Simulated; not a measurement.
# Electron scattering at the Σ5 (310) boundary in fcc Cu with S (substitutional)

How much does the Σ5 (310) boundary in fcc Cu with S (substitutional) reflect electrons?

Calculated with an electronic-structure code; plane-wave DFT, PBE, PAW files; relaxation of a bicrystal slab with its lowest layers held; PAW set soft_1, in the first sound run; inputs show where later runs differ.

## Step 1: Starting point

The cell holds 33 atoms: 32 Cu and 1 S. Its edges and angles: a = 5.716 Å, b = 3.615 Å, c = 29.862 Å, α = 90.0°, β = 90.0°, γ = 90.0°. It derives from Cu. built on the (3 1 0) plane; 2 overlapping atoms removed and the grains opened by 0 Å. Vacuum lies along c.

## Step 2: Relaxing the bicrystal

The boundary is built by mirroring the lower grain in the boundary plane and removing any atoms that overlap; then the S is put in at the boundary. A thin bicrystal slab is relaxed first, with the lowest layers held and the upper grain free to shift and open.

Contents of input.yaml:

```yaml
crystal:
  lattice:
    - [5.7157536252, 0.0, 0.0]
    - [0.0, 3.61496, 0.0]
    - [0.0, 0.0, 29.8619869625]
  atoms:
    - { symbol: Cu, position: [0.2000000001, 0.0, 0.1674369494] }
    - { symbol: Cu, position: [0.9000000001, 0.5, 0.1865775164] }
    - { symbol: Cu, position: [0.6000000001, 0.0, 0.2057180834] }
    - { symbol: Cu, position: [0.3000000001, 0.5, 0.2248586504] }
    - { symbol: Cu, position: [1.0e-10, 0.0, 0.2439992174] }
    - { symbol: Cu, position: [0.7000000001, 0.5, 0.2631397844] }
    - { symbol: Cu, position: [0.4000000001, 0.0, 0.2822803515] }
    - { symbol: Cu, position: [0.1, 0.5, 0.3014209185] }
    - { symbol: Cu, position: [0.8, 0.0, 0.3205614855] }
    - { symbol: Cu, position: [0.5, 0.5, 0.3397020525] }
    - { symbol: Cu, position: [0.2, 0.0, 0.3588426195] }
    - { symbol: Cu, position: [0.9, 0.5, 0.3779831865] }
    - { symbol: Cu, position: [0.6, 0.0, 0.3971237535] }
    - { symbol: Cu, position: [0.3, 0.5, 0.4162643205] }
    - { symbol: S, position: [0.0, 0.0, 0.4354048875] }
    - { symbol: Cu, position: [0.6, 0.0, 0.4736860216] }
    - { symbol: Cu, position: [0.9, 0.5, 0.4928265886] }
    - { symbol: Cu, position: [0.2, 0.0, 0.5119671556] }
    - { symbol: Cu, position: [0.5, 0.5, 0.5311077226] }
    - { symbol: Cu, position: [0.8, 0.0, 0.5502482896] }
    - { symbol: Cu, position: [0.1, 0.5, 0.5693888566] }
    - { symbol: Cu, position: [0.4000000001, 0.0, 0.5885294236] }
    - { symbol: Cu, position: [0.7000000001, 0.5, 0.6076699906] }
    - { symbol: Cu, position: [1.0e-10, 0.0, 0.6268105576] }
    - { symbol: Cu, position: [0.3000000001, 0.5, 0.6459511246] }
    - { symbol: Cu, position: [0.6000000001, 0.0, 0.6650916917] }
    - { symbol: Cu, position: [0.9000000001, 0.5, 0.6842322587] }
    - { symbol: Cu, position: [0.2000000001, 0.0, 0.7033728257] }
    - { symbol: Cu, position: [0.5000000001, 0.5, 0.7225133927] }
    - { symbol: Cu, position: [0.8000000001, 0.0, 0.7416539597] }
    - { symbol: Cu, position: [0.1000000001, 0.5, 0.7607945267] }
    - { symbol: Cu, position: [0.4000000001, 0.0, 0.7799350937] }
    - { symbol: Cu, position: [0.7000000001, 0.5, 0.7990756607] }
kpoints:
  mp_grid: { grid: [4, 7, 1] }
hamiltonian:
  xc: pbe
  pseudopotentials: { kind: paw, paw: { folder: soft_1 } }
scf:
  occupations: { method: fermi_dirac, width: 0.1 }
relax:
  f_tol: 0.03
  max_steps: 80
  constraints: [{ sites: [0, 1, 2, 3, 4, 5] }]
```

Started as:

```console
> dft run input.yaml --threads 4 --pin off --max-ram 15360MiB --backend cpu --events-out ev --progress --plain --runs-dir out
```

Numbers of over 12 decimals in the logs are rounded to 6 here.

Output:

```text
Engine: dft, aarch64-unknown-linux-gnu
Pseudopotentials: kind: paw
Pseudopotential: Cu, paw, valence charge 19, recommended cutoff 420 eV (normal), soft_1/Cu.paw
Pseudopotential: S, paw, valence charge 6, recommended cutoff 420 eV (normal), soft_1/S.paw
Functional definition: PBE
  parameter kappa = 0.804
  parameter beta = 0.066725
  exchange = pbe_x(kappa = kappa, mu = beta*pi^2/3)
  correlation = pbe_c(beta = beta)
Crystal: 33 atoms, lattice volume = 617.015 Å³
Basis set: ecut = 420 eV, 12021 PW (Γ), exchange–correlation on 80×50×400 points (8 copies of the dense FFT grid, shifted against one another)
Bands: 369, of which v1, the nominal top of the filled ones, is band 307 counted from 1 (306 counted from 0)
Symmetry: 2 space group operations
Space group: Pm (ITA 6), of the structure as read, at distance tolerance 8.5e-5 Å
k-points: 12 of 28 (time reversal used)
Non-local potential: Cu, projectors of the file, l = 0: 3, l = 1: 2, l = 2: 3, l = 3: 1
Non-local potential: S, projectors of the file, l = 0: 2, l = 1: 2, l = 2: 1
PAW form: soft (Blöchl's): semilocal exchange-correlation on the pseudo side does not see the compensation charge
PAW one-centre angular grid: Cu, 590 points (default); XC on 64 Gauss nodes
PAW one-centre angular grid: S, 110 points (default); XC on 64 Gauss nodes
Initial density: superposition of atomic densities (neutral atoms: chi_scale 0, normalization atom)
Initial wavefunctions: pseudopotential atomic-orbital guess
Functional: x = pbe(κ = 0.804, μ = 0.219515), c = pbe(β = 0.066725)
SCF iter   1: F=—  HF=-212929.237288 eV  |F-HF|=—  |Δ(HF+E_count)|=         —  Δρ=2.00e-1  dr2=1.51e2  ethr=3.10e-3  ⟨swp⟩=6.2  Hψ=17264  notcnv=0  defer=195
preconditioner: auto → LDOS  [metal: Δε(μ)=0.016 eV  Ē_g=8.057 eV  σ=0.100 eV  W_gap=0.04  n_scr=206 (ndim 8)  ℏωp=28.3 eV  f_vac=0.326  D(μ)=14.64/eV (n_scr^D=86)  β→1.0]
SCF iter   2: F=—  HF=-213104.791860 eV  |F-HF|=—  |Δ(HF+E_count)|=    1.76e2  Δρ=4.16e-1  dr2=6.14e2  ethr=3.10e-3  ⟨swp⟩=4.0  Hψ=13787  notcnv=0  defer=490  recentre
SCF iter   3: F=—  HF=-212904.551695 eV  |F-HF|=—  |Δ(HF+E_count)|=    2.00e2  Δρ=5.23e-2  dr2=1.19e1  ethr=3.10e-3  ⟨swp⟩=4.0  Hψ=11608  notcnv=0  defer=515
SCF iter   4: F=—  HF=-212903.050889 eV  |F-HF|=—  |Δ(HF+E_count)|=    1.50e0  Δρ=2.78e-2  dr2=2.82e0  ethr=1.94e-3  ⟨swp⟩=2.2  Hψ=7324  notcnv=0  defer=507
SCF iter   5: F=—  HF=-212902.565593 eV  |F-HF|=—  |Δ(HF+E_count)|=   4.85e-1  Δρ=5.30e-3  dr2=1.52e-1  ethr=4.59e-4  ⟨swp⟩=2.0  Hψ=8712  notcnv=0  defer=502
SCF iter   6: F=—  HF=-212902.579031 eV  |F-HF|=—  |Δ(HF+E_count)|=   1.34e-2  Δρ=2.50e-3  dr2=2.53e-2  ethr=2.48e-5  ⟨swp⟩=2.0  Hψ=6412  notcnv=0  defer=502
SCF iter   7: F=—  HF=-212902.582300 eV  |F-HF|=—  |Δ(HF+E_count)|=   3.27e-3  Δρ=9.41e-4  dr2=3.80e-3  ethr=4.13e-6  ⟨swp⟩=2.0  Hψ=5953  notcnv=0  defer=502
SCF iter   8: F=—  HF=-212902.583467 eV  |F-HF|=—  |Δ(HF+E_count)|=   1.17e-3  Δρ=6.55e-4  dr2=2.28e-3  ethr=6.18e-7  ⟨swp⟩=2.0  Hψ=6339  notcnv=0  defer=502
SCF iter   9: F=—  HF=-212902.583355 eV  |F-HF|=—  |Δ(HF+E_count)|=   1.12e-4  Δρ=2.06e-4  dr2=3.89e-4  ethr=3.72e-7  ⟨swp⟩=2.0  Hψ=5945  notcnv=0  defer=502
SCF iter  10: F=—  HF=-212902.583352 eV  |F-HF|=—  |Δ(HF+E_count)|=   2.73e-6  Δρ=6.22e-5  dr2=2.45e-5  ethr=6.34e-8  ⟨swp⟩=2.0  Hψ=6021  notcnv=0  defer=502
SCF iter  11: F=-212902.583369 eV  HF=-212902.583372 eV  |F-HF|=3.06e-6  |Δ(HF+E_count)|=   1.96e-5  Δρ=4.85e-5  dr2=1.17e-5  ethr=3.66e-9  ⟨swp⟩=4.0  Hψ=13892  notcnv=0
SCF 1 converged in 11 iterations: F = -212902.583369 eV  dr2 = 1.17e-5
  greatest PAW one-centre occupation: 1.000 electrons in one spin orbital (limit 2), on the Cu atom at site 32 (counted from 0), in its partial waves of l = 0
relax step   1: F+E_penalty+E_count = -212902.58336868 eV  Δ(F+E_penalty+E_count) = +0.000e0 eV  max|allowed force component| = 8.293e-1 eV/Å  Δτ_max = 0.0000 Å  (11 SCF iters, dr2 threshold 2.25e-5 eV, accepted)
Initial density: handed on by an earlier stage of this run
Initial wavefunctions: those handed on with the density
iter 1 solved again at ethr=1.09e-5 eV; its pass at ethr=3.10e-3 eV (dr2=6.72e-2 eV) is discarded
SCF iter   1: F=—  HF=-212902.745459 eV  |F-HF|=—  |Δ(HF+E_count)|=         —  Δρ=4.48e-3  dr2=6.37e-2  ethr=1.09e-5  ⟨swp⟩=2.1  Hψ=14322  notcnv=0  defer=506
preconditioner: auto → LDOS  [metal: Δε(μ)=0.010 eV  Ē_g=8.831 eV  σ=0.100 eV  W_gap=0.02  n_scr=206 (ndim 8)  ℏωp=28.3 eV  f_vac=0.325  D(μ)=10.02/eV (n_scr^D=42)  β→1.0]
SCF iter   2: F=—  HF=-212902.732085 eV  |F-HF|=—  |Δ(HF+E_count)|=   1.34e-2  Δρ=3.92e-3  dr2=5.72e-2  ethr=1.04e-5  ⟨swp⟩=2.0  Hψ=7411  notcnv=0  defer=506
SCF iter   3: F=—  HF=-212902.729138 eV  |F-HF|=—  |Δ(HF+E_count)|=   2.95e-3  Δρ=3.67e-3  dr2=5.09e-2  ethr=9.32e-6  ⟨swp⟩=2.0  Hψ=7329  notcnv=0  defer=506
SCF iter   4: F=—  HF=-212902.721379 eV  |F-HF|=—  |Δ(HF+E_count)|=   7.76e-3  Δρ=1.47e-3  dr2=8.03e-3  ethr=8.29e-6  ⟨swp⟩=2.0  Hψ=7175  notcnv=0  defer=506
SCF iter   5: F=—  HF=-212902.719091 eV  |F-HF|=—  |Δ(HF+E_count)|=   2.29e-3  Δρ=4.31e-4  dr2=6.50e-4  ethr=1.31e-6  ⟨swp⟩=2.0  Hψ=7671  notcnv=0  defer=506
SCF iter   6: F=—  HF=-212902.718952 eV  |F-HF|=—  |Δ(HF+E_count)|=   1.39e-4  Δρ=3.79e-5  dr2=8.12e-6  ethr=1.06e-7  ⟨swp⟩=2.0  Hψ=7377  notcnv=0  defer=506
SCF iter   7: F=-212902.718948 eV  HF=-212902.718957 eV  |F-HF|=8.27e-6  |Δ(HF+E_count)|=   4.69e-6  Δρ=4.15e-5  dr2=9.10e-6  ethr=1.32e-9  ⟨swp⟩=3.3  Hψ=11797  notcnv=0
SCF 2 converged in 7 iterations: F = -212902.718948 eV  dr2 = 9.10e-6
  greatest PAW one-centre occupation: 1.000 electrons in one spin orbital (limit 2), on the Cu atom at site 0 (counted from 0), in its partial waves of l = 0
relax step   2: F+E_penalty+E_count = -212902.71894830 eV  Δ(F+E_penalty+E_count) = -1.356e-1 eV  max|allowed force component| = 5.457e-1 eV/Å  Δτ_max = 0.0846 Å  (7 SCF iters, dr2 threshold 4.30e-5 eV, accepted)
SCF iter   1: F=—  HF=-212902.946816 eV  |F-HF|=—  |Δ(HF+E_count)|=         —  Δρ=7.33e-3  dr2=1.63e-1  ethr=3.03e-4  ⟨swp⟩=6.4  Hψ=11900  notcnv=0  defer=490
preconditioner: auto → LDOS  [metal: Δε(μ)=0.017 eV  Ē_g=8.825 eV  σ=0.100 eV  W_gap=0.04  n_scr=206 (ndim 8)  ℏωp=28.3 eV  f_vac=0.325  D(μ)=10.00/eV (n_scr^D=42)  β→1.0]
SCF iter   2: F=—  HF=-212902.920874 eV  |F-HF|=—  |Δ(HF+E_count)|=   2.59e-2  Δρ=6.31e-3  dr2=1.55e-1  ethr=2.66e-5  ⟨swp⟩=2.0  Hψ=8716  notcnv=0  defer=509
SCF iter   3: F=—  HF=-212902.924265 eV  |F-HF|=—  |Δ(HF+E_count)|=   3.39e-3  Δρ=7.03e-3  dr2=1.83e-1  ethr=2.53e-5  ⟨swp⟩=2.0  Hψ=7539  notcnv=0  defer=509
SCF iter   4: F=—  HF=-212902.898490 eV  |F-HF|=—  |Δ(HF+E_count)|=   2.58e-2  Δρ=3.40e-3  dr2=4.27e-2  ethr=2.53e-5  ⟨swp⟩=2.0  Hψ=6061  notcnv=0  defer=509
SCF iter   5: F=—  HF=-212902.890290 eV  |F-HF|=—  |Δ(HF+E_count)|=   8.20e-3  Δρ=1.03e-3  dr2=3.83e-3  ethr=6.95e-6  ⟨swp⟩=2.0  Hψ=7403  notcnv=0  defer=509
SCF iter   6: F=—  HF=-212902.888440 eV  |F-HF|=—  |Δ(HF+E_count)|=   1.85e-3  Δρ=1.36e-4  dr2=1.61e-4  ethr=6.24e-7  ⟨swp⟩=2.0  Hψ=7447  notcnv=0  defer=507
SCF iter   7: F=—  HF=-212902.888426 eV  |F-HF|=—  |Δ(HF+E_count)|=   1.34e-5  Δρ=1.54e-4  dr2=9.88e-5  ethr=2.63e-8  ⟨swp⟩=2.8  Hψ=7712  notcnv=0  defer=506
SCF iter   8: F=-212902.888397 eV  HF=-212902.888414 eV  |F-HF|=1.73e-5  |Δ(HF+E_count)|=   1.20e-5  Δρ=6.12e-5  dr2=1.68e-5  ethr=3.03e-9  ⟨swp⟩=3.0  Hψ=17461  notcnv=0
SCF 3 converged in 8 iterations: F = -212902.888397 eV  dr2 = 1.68e-5
relax step   3: F+E_penalty+E_count = -212902.88839696 eV  Δ(F+E_penalty+E_count) = -1.694e-1 eV  max|allowed force component| = 2.777e-1 eV/Å  Δτ_max = 0.1962 Å  (8 SCF iters, dr2 threshold 1.86e-5 eV, accepted)
[...]
relax step   4: F+E_penalty+E_count = -212902.93118779 eV  Δ(F+E_penalty+E_count) = -4.279e-2 eV  max|allowed force component| = 2.748e-1 eV/Å  Δτ_max = 0.1210 Å  (7 SCF iters, dr2 threshold 2.00e-5 eV, accepted)
[...]
relax step   5: F+E_penalty+E_count = -212902.96245154 eV  Δ(F+E_penalty+E_count) = -3.126e-2 eV  max|allowed force component| = 1.123e-1 eV/Å  Δτ_max = 0.1957 Å  (9 SCF iters, dr2 threshold 1.96e-5 eV, accepted)
[...]
relax step   6: F+E_penalty+E_count = -212902.96582753 eV  Δ(F+E_penalty+E_count) = -3.376e-3 eV  max|allowed force component| = 7.096e-3 eV/Å  Δτ_max = 0.0283 Å  (6 SCF iters, dr2 threshold 2.11e-6 eV, accepted)
iter 1 solved again at ethr=2.95e-10 eV; its pass at ethr=3.10e-3 eV (dr2=1.81e-6 eV) is discarded
SCF iter   1: F=—  HF=-212902.965783 eV  |F-HF|=—  |Δ(HF+E_count)|=         —  Δρ=2.22e-5  dr2=1.81e-6  ethr=2.95e-10  ⟨swp⟩=1.1  Hψ=10299  notcnv=0  defer=517
preconditioner: auto → LDOS  [metal: Δε(μ)=0.040 eV  Ē_g=8.867 eV  σ=0.100 eV  W_gap=0.10  n_scr=206 (ndim 8)  ℏωp=28.3 eV  f_vac=0.329  D(μ)=9.90/eV (n_scr^D=42)  β→1.0]
SCF iter   2: F=—  HF=-212902.965834 eV  |F-HF|=—  |Δ(HF+E_count)|=   5.04e-5  Δρ=7.75e-5  dr2=2.18e-5  ethr=2.94e-10  ⟨swp⟩=3.0  Hψ=8640  notcnv=0  defer=517
SCF iter   3: F=—  HF=-212902.965829 eV  |F-HF|=—  |Δ(HF+E_count)|=   4.22e-6  Δρ=5.70e-6  dr2=2.24e-7  ethr=2.94e-10  ⟨swp⟩=2.8  Hψ=7895  notcnv=0  defer=517
SCF iter   4: F=—  HF=-212902.965829 eV  |F-HF|=—  |Δ(HF+E_count)|=   3.20e-8  Δρ=9.70e-6  dr2=3.57e-7  ethr=1.63e-11  ⟨swp⟩=4.1  Hψ=14048  notcnv=0
SCF iter   5: F=-212902.965829 eV  HF=-212902.965829 eV  |F-HF|=2.55e-8  |Δ(HF+E_count)|=   6.75e-8  Δρ=2.54e-6  dr2=2.65e-8  ethr=1.63e-11  ⟨swp⟩=2.1  Hψ=15243  notcnv=0
SCF 7 converged in 5 iterations: F = -212902.965829 eV  dr2 = 2.65e-8
relax step   7: F+E_penalty+E_count = -212902.96582940 eV  Δ(F+E_penalty+E_count) = -1.867e-6 eV  max|allowed force component| = 7.162e-3 eV/Å  Δτ_max = 0.0000 Å  (5 SCF iters, accepted)
SCF converged after 5 iterations
Free energy (F): -212902.965829 eV
Harris-Foulkes:  -212902.965829 eV  (|F-HF|=2.55e-8)
Internal energy: -212902.642147 eV  (E = F + TS)
E sigma→0 (E₀):  -212902.803988 eV
Entropy (-TS):   -0.323682 eV (-9.809 meV/atom)
Fermi energy:    8.740814 eV
--- Per-component energies (eV) ---
  E_band       = -16300.352259
  E_kinetic    = 8466.976154
  E_local      = -1096946.250185  (includes V_loc(G=0)·N_el)
  E_nonlocal   = 28565.886497
  E_hartree    = 535166.436054
  E_xc         = -2280.905266
  E_vxc        = -2912.061388  (∫ρ·V_xc dr)
  E_paw        = -58728.334754  (= ΣΔE_a)
  E_vpaw       = -23807.825189  (= ΣTr[D̂ρ^β])
  E_aug_tail   = 0.031323  (compensation charges beyond the density's cutoff)
  E_ewald      = 372853.518030
  E_smearing   = -0.323682  (= −TS)
  E_closure    = -0.000000  (closes the sum)
  Σ components = -212902.965829   (vs F -212902.965829, Δ=0.00e0)
--- Forces (eV/Å), atoms counted from 1 ---
  atom   1  Cu    -0.10649620     0.00000000     0.52282513
  atom   2  Cu     0.09225251     0.00000000     0.14928111
  atom   3  Cu    -0.04175481     0.00000000    -0.01976224
  atom   4  Cu     0.09489869     0.00000000    -0.32857092
  atom   5  Cu     0.02608221     0.00000000    -0.28834475
  atom   6  Cu    -0.04607619     0.00000000    -0.03552718
  atom   7  Cu    -0.00156826     0.00000000     0.00086423
  atom   8  Cu    -0.00067595     0.00000000    -0.00073123
  atom   9  Cu    -0.00305390     0.00000000    -0.00431528
  atom  10  Cu     0.00116576     0.00000000    -0.00110828
  atom  11  Cu    -0.00331721     0.00000000     0.00656724
  atom  12  Cu     0.00179295     0.00000000     0.00142236
  atom  13  Cu     0.00274405     0.00000000    -0.00675689
  atom  14  Cu    -0.00482867     0.00000000     0.00184795
  atom  15  S     -0.00016378     0.00000000    -0.00189194
  atom  16  Cu    -0.00474334     0.00000000    -0.00616707
  atom  17  Cu     0.00535289     0.00000000     0.00716190
  atom  18  Cu     0.00155677     0.00000000     0.00578762
  atom  19  Cu    -0.00097491     0.00000000     0.00037352
  atom  20  Cu    -0.00214808     0.00000000    -0.00370506
  atom  21  Cu    -0.00018805     0.00000000     0.00066594
  atom  22  Cu    -0.00017389     0.00000000    -0.00351720
  atom  23  Cu     0.00011022     0.00000000     0.00077709
  atom  24  Cu    -0.00181071     0.00000000     0.00054461
  atom  25  Cu    -0.00049837     0.00000000    -0.00080173
  atom  26  Cu    -0.00128153     0.00000000    -0.00019690
  atom  27  Cu    -0.00017562     0.00000000     0.00017609
  atom  28  Cu    -0.00142698     0.00000000    -0.00106171
  atom  29  Cu    -0.00189968     0.00000000     0.00095563
  atom  30  Cu    -0.00128956     0.00000000     0.00413540
  atom  31  Cu    -0.00076427     0.00000000     0.00145956
  atom  32  Cu     0.00028100     0.00000000     0.00081173
  atom  33  Cu    -0.00093067     0.00000000    -0.00324339
  max |Σ_I F_I| component: 4.47e-5 eV/Å
--- Relaxed structure (7 steps of the walk, 7 accepted, 0 SCFs on fresh bases) ---
  F+E_penalty+E_count = -212902.96582940 eV   max|allowed force component| = 7.162e-3 eV/Å
  atoms:
    - { symbol: Cu, position: [0.200000, 0.0, 0.1674369494] }
    - { symbol: Cu, position: [0.9000000001, 0.5, 0.186578] }
    - { symbol: Cu, position: [0.6000000001, 0.0, 0.205718] }
    - { symbol: Cu, position: [0.3000000001, 0.5, 0.224859] }
    - { symbol: Cu, position: [9.999999999999999e-11, 0.0, 0.243999] }
    - { symbol: Cu, position: [0.700000, 0.5, 0.263140] }
    - { symbol: Cu, position: [0.400183, 0.0, 0.283563] }
    - { symbol: Cu, position: [0.105017, 0.5, 0.302415] }
    - { symbol: Cu, position: [0.809548, 0.0, 0.320028] }
    - { symbol: Cu, position: [0.502006, 0.5, 0.341143] }
    - { symbol: Cu, position: [0.212617, 0.0, 0.363244] }
    - { symbol: Cu, position: [0.914939, 0.5, 0.378662] }
    - { symbol: Cu, position: [0.609729, 0.0, 0.394210] }
    - { symbol: Cu, position: [0.351153, 0.5, 0.432163] }
    - { symbol: S, position: [-0.020634, 0.0, 0.434627] }
    - { symbol: Cu, position: [0.593773, 0.0, 0.473730] }
    - { symbol: Cu, position: [0.896711, 0.5, 0.489293] }
    - { symbol: Cu, position: [0.196960, 0.0, 0.505232] }
    - { symbol: Cu, position: [0.486810, 0.5, 0.526629] }
    - { symbol: Cu, position: [0.795144, 0.0, 0.548020] }
    - { symbol: Cu, position: [0.091847, 0.5, 0.565673] }
    - { symbol: Cu, position: [0.388184, 0.0, 0.584408] }
    - { symbol: Cu, position: [0.688600, 0.5, 0.604445] }
    - { symbol: Cu, position: [-0.010587, 0.0, 0.624281] }
    - { symbol: Cu, position: [0.286798, 0.5, 0.642910] }
    - { symbol: Cu, position: [0.585554, 0.0, 0.662019] }
    - { symbol: Cu, position: [0.883495, 0.5, 0.681815] }
    - { symbol: Cu, position: [0.181922, 0.0, 0.700993] }
    - { symbol: Cu, position: [0.481610, 0.5, 0.719630] }
    - { symbol: Cu, position: [0.790490, 0.0, 0.740805] }
    - { symbol: Cu, position: [0.085392, 0.5, 0.759369] }
    - { symbol: Cu, position: [0.383484, 0.0, 0.775700] }
    - { symbol: Cu, position: [0.677147, 0.5, 0.792743] }
```

It took 16 min on 4 threads of Arm Neoverse V1, shared host; peak memory 5 GiB; 60 min of CPU time.

The steps of the relaxation:

| step | energy less that of the first step (eV) | largest force component (eV/Å) |
| --- | --- | --- |
| 1 | 0.0000 | 0.8293 |
| 2 | -0.1356 | 0.5457 |
| 3 | -0.3050 | 0.2777 |
| 4 | -0.3478 | 0.2748 |
| 5 | -0.3791 | 0.1123 |
| 6 | -0.3825 | 0.0071 |
| 7 | -0.3825 | 0.0072 |

Forces are held to the 2 operations that the run works with; a distortion that breaks them can't arise in this run.

The atoms that moved most (Å):

| atom | dx | dy | dz | length |
| --- | --- | --- | --- | --- |
| Cu14 | 0.292 | 0.000 | 0.475 | 0.558 |
| Cu33 | -0.131 | 0.000 | -0.189 | 0.230 |
| Cu18 | -0.017 | 0.000 | -0.201 | 0.202 |
| Cu32 | -0.094 | 0.000 | -0.126 | 0.158 |
| Cu19 | -0.075 | 0.000 | -0.134 | 0.154 |
| Cu11 | 0.072 | 0.000 | 0.131 | 0.150 |
| Cu22 | -0.068 | 0.000 | -0.123 | 0.140 |
| Cu29 | -0.105 | 0.000 | -0.086 | 0.136 |

Final coordinates:

```cif
data_structure
_symmetry_space_group_name_H-M 'P 1'
_symmetry_Int_Tables_number 1
_cell_length_a 5.7158
_cell_length_b 3.6150
_cell_length_c 29.8620
_cell_angle_alpha 90.000
_cell_angle_beta 90.000
_cell_angle_gamma 90.000
_cell_volume 617.01
loop_
_atom_site_label
_atom_site_type_symbol
_atom_site_fract_x
_atom_site_fract_y
_atom_site_fract_z
_atom_site_occupancy
Cu1 Cu 0.20000 0.00000 0.16744 1
Cu2 Cu 0.90000 0.50000 0.18658 1
Cu3 Cu 0.60000 0.00000 0.20572 1
Cu4 Cu 0.30000 0.50000 0.22486 1
Cu5 Cu 0.00000 0.00000 0.24400 1
Cu6 Cu 0.70000 0.50000 0.26314 1
Cu7 Cu 0.40018 0.00000 0.28356 1
Cu8 Cu 0.10502 0.50000 0.30242 1
Cu9 Cu 0.80955 0.00000 0.32003 1
Cu10 Cu 0.50201 0.50000 0.34114 1
Cu11 Cu 0.21262 0.00000 0.36324 1
Cu12 Cu 0.91494 0.50000 0.37866 1
Cu13 Cu 0.60973 0.00000 0.39421 1
Cu14 Cu 0.35115 0.50000 0.43216 1
S15 S 0.97937 0.00000 0.43463 1
Cu16 Cu 0.59377 0.00000 0.47373 1
Cu17 Cu 0.89671 0.50000 0.48929 1
Cu18 Cu 0.19696 0.00000 0.50523 1
Cu19 Cu 0.48681 0.50000 0.52663 1
Cu20 Cu 0.79514 0.00000 0.54802 1
Cu21 Cu 0.09185 0.50000 0.56567 1
Cu22 Cu 0.38818 0.00000 0.58441 1
Cu23 Cu 0.68860 0.50000 0.60444 1
Cu24 Cu 0.98941 0.00000 0.62428 1
Cu25 Cu 0.28680 0.50000 0.64291 1
Cu26 Cu 0.58555 0.00000 0.66202 1
Cu27 Cu 0.88349 0.50000 0.68182 1
Cu28 Cu 0.18192 0.00000 0.70099 1
Cu29 Cu 0.48161 0.50000 0.71963 1
Cu30 Cu 0.79049 0.00000 0.74080 1
Cu31 Cu 0.08539 0.50000 0.75937 1
Cu32 Cu 0.38348 0.00000 0.77570 1
Cu33 Cu 0.67715 0.50000 0.79274 1
```

Numbers from this step:

| Property | Result |
| --- | --- |
| free energy | -212902.9658 eV |
| energy at zero smearing | -212902.8040 eV |
| Fermi energy | 8.741 eV |

The largest force component on a free atom ends at 0.0072 eV/Å, under the tolerance of 0.03, after 7 steps.

(Continued in part 2 of 2.)

[Logs are printed without paths, hosts, clocks, repeated set-up lines and the standing remarks that a program may print on its own settings, such as how far it seeks lower states.]

[Hosts, paths, dates, database ids (printed as entryN), source tags and the programs' standing remarks are cut or masked in the printed files.]
